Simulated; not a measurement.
An input:

```yaml
crystal:
  lattice:
    - [-1.1790578244, 1.1790578244, 1.1790578244]
    - [1.1790578244, -1.1790578244, 1.1790578244]
    - [1.1790578244, 1.1790578244, -1.1790578244]
  atoms:
    - { symbol: C, position: [0.0, 0.0, 0.0] }
hamiltonian:
  xc: rpbe
  pseudopotentials:
    kind: paw
    paw:
      C: "pseudopotentials/C.paw"
basis:
  ecutwfc: 420
  fft_grid_basis: typed
kpoints:
  mp_grid: { grid: [21, 21, 21], shift: [0, 0, 0] }
magnetization:
  spin_polarized: false
scf:
  occupations: { method: fermi_dirac, width: 0.1 }
  lower_state_search: "off"
output:
  stress: true
```

Terminal output

```
Engine: dft, x86_64-unknown-linux-gnu
Pseudopotentials: kind: paw
Pseudopotential: C, paw, valence charge 4, recommended cutoff 420 eV (normal) 
Functional definition: RPBE
  parameter kappa = 0.804
  parameter beta = 0.06672455060314922
  exchange = rpbe_x(kappa = kappa, mu = beta*pi^2/3)
  correlation = pbe_c(beta = beta)
Crystal: 1 atoms, lattice volume = 6.556 Å³
Basis set: ecut = 420 eV, 135 PW (Γ)
Bands: 6, of which v1, the nominal top of the filled ones, is band 2 counted from 1 (1 counted from 0)
Symmetry: 48 space group operations
Space group: Im-3m (ITA 229), of the structure as read, at distance tolerance 1.9e-5 Å
k-points: 286 of 9261
Non-local potential: C, projectors of the file, l = 0: 2, l = 1: 2, l = 2: 1
PAW form: soft (Blöchl's): semilocal exchange-correlation on the pseudo side does not see the compensation charge
PAW frozen core: C, regenerated for the run's functional, and the local potential with it (the file was generated under x = pbe(κ = 0.804, μ = 0.2195149727645171), c = pbe(β = 0.06672455060314922))
PAW one-centre angular grid: C, 110 points (default); XC on 64 Gauss nodes
Initial density: superposition of atomic densities (neutral atoms: chi_scale 0, normalization atom), corrected by the library's trained network
Initial wavefunctions: pseudopotential atomic-orbital guess
Functional: x = rpbe, c = pbe(β = 0.06672455060314922)
SCF iter   1: F=—  HF=-247.887063 eV  |F-HF|=—  |Δ(HF+E_count)|=         —  Δρ=5.37e-3  dr2=8.51e-4  ethr=1.77e-3  ⟨swp⟩=5.0  Hψ=13250  notcnv=0
SCF iter   2: F=—  HF=-247.886832 eV  |F-HF|=—  |Δ(HF+E_count)|=   2.31e-4  Δρ=2.50e-3  dr2=1.83e-4  ethr=2.13e-5  ⟨swp⟩=1.0  Hψ=4005  notcnv=0
SCF iter   3: F=—  HF=-247.886854 eV  |F-HF|=—  |Δ(HF+E_count)|=   2.17e-5  Δρ=3.59e-4  dr2=5.09e-6  ethr=4.59e-6  ⟨swp⟩=2.2  Hψ=2232  notcnv=0
SCF iter   4: F=—  HF=-247.886852 eV  |F-HF|=—  |Δ(HF+E_count)|=   1.99e-6  Δρ=1.39e-4  dr2=6.47e-7  ethr=1.27e-7  ⟨swp⟩=1.1  Hψ=1719  notcnv=0
iter 5 did not close the SCF: its close was put off for the readings that it lacked (scf_convergence_deferred on its scf_iter line)
SCF iter   5: F=-247.886852 eV  HF=-247.886852 eV  |F-HF|=3.10e-10  |Δ(HF+E_count)|=   1.20e-7  Δρ=7.82e-6  dr2=2.20e-9  ethr=1.62e-8  ⟨swp⟩=2.0  Hψ=2229  notcnv=0
SCF iter   6: F=-247.886852 eV  HF=-247.886852 eV  |F-HF|=8.81e-12  |Δ(HF+E_count)|=  1.63e-10  Δρ=8.52e-7  dr2=2.89e-11  ethr=5.50e-11  ⟨swp⟩=1.1  Hψ=4709  notcnv=0
SCF 1 converged in 6 iterations: F = -247.886852 eV  dr2 = 2.89e-11
SCF converged after 6 iterations
Free energy (F): -247.886852 eV
Harris-Foulkes:  -247.886852 eV  (|F-HF|=8.81e-12)
Internal energy: -247.875625 eV  (E = F + TS)
E sigma→0 (E₀):  -247.881239 eV
Entropy (-TS):   -0.011227 eV (-11.227 meV/atom)
Fermi energy:    11.959220 eV
--- Per-component energies (eV) ---
  E_band       = 18.136013
  E_kinetic    = 79.790414
  E_local      = -36.927686  (includes V_loc(G=0)·N_el)
  E_nonlocal   = 27.730199
  E_hartree    = 4.647611
  E_xc         = -46.703173
  E_vxc        = -57.782717  (∫ρ·V_xc dr)
  E_paw        = -98.616663  (= ΣΔE_a)
  E_vpaw       = -3.969400  (= ΣTr[D̂ρ^β])
  E_aug_tail   = 0.000001  (compensation charges beyond the density's cutoff)
  E_ewald      = -177.781515
  E_core_change = -0.014814  (= ΣΔE_core)
  E_smearing   = -0.011227  (= −TS)
  E_closure    = 0.000000  (closes the sum)
  Σ components = -247.886852   (vs F -247.886852, Δ=0.00e0)
--- Stress (GPa, compression-positive) ---
        7.214225       0.000000       0.000000
        0.000000       7.214225       0.000000
       -0.000000      -0.000000       7.214225
  P = ⅓ Tr σ = 7.2142 GPa (72.142 kbar)
```

Run time: the RPBE equation of state behind this needed 0.61 s (wall time) on 2 threads (processor not recorded). The program was a development build.
